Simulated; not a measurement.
Level of theory: DFT PBE, scalar-relativistic, plane waves, PAW. Settings: cutoff 420 eV, Γ-centred meshes spaced at most about 0.3 Å⁻¹, and about 0.25 Å⁻¹ or finer for metals (2π included), Gaussian smearing. No spin polarisation.

Temperature and zero-point effects are left out.

Task: Which of these relaxed structures of Ga3S2 is the lowest in energy?
A.

```xyz
5
Lattice="4.8377 0.0000 0.0000 -2.4189 4.1896 0.0000 0.0000 0.0000 5.0018" Properties=species:S:1:pos:R:3 pbc="T T T"
Ga    0.0000    2.7931    2.5009
Ga    2.4189    1.3965    2.5009
Ga    0.0000    0.0000    2.5009
S     0.0000    2.7931    0.0000
S     2.4189    1.3965    0.0000
```

B.

```xyz
5
Lattice="4.3357 0.0000 0.0000 -2.1678 3.7548 0.0000 0.0000 0.0000 6.7495" Properties=species:S:1:pos:R:3 pbc="T T T"
Ga    2.1678    1.2516    1.3987
Ga    2.1678    1.2516    5.3508
Ga    0.0000    0.0000    3.3748
S     0.0000    0.0000    0.0000
S     0.0000    2.5032    3.3748
```

Result: B. The other, A, lies 250 meV/atom higher. Forms: B P-6m2; A P6/mmm. Counting S atoms around Ga (those within 1.25 times the shortest such distance or 1.15 times the sum of covalent radii, 1.27 where that leaves under three; a plus sign parts nearer from farther groups; the shortest distance is added where it exceeds 1.18 times the sum of covalent radii; a slash parts the counts of unlike sites): B has Ga 3/3+3 from 2.9 Å; A has Ga 2/12 from 3.7 Å. Both come from invented guesses.

In P-6m2, P6/mmm an odd number of electrons in the primitive cell allows no gap without spin; a larger cell or a magnetic state could open one. Cells relaxed within their symmetry can be saddle points. Some candidate types were left out of the draw beforehand, so a known form may be missing.
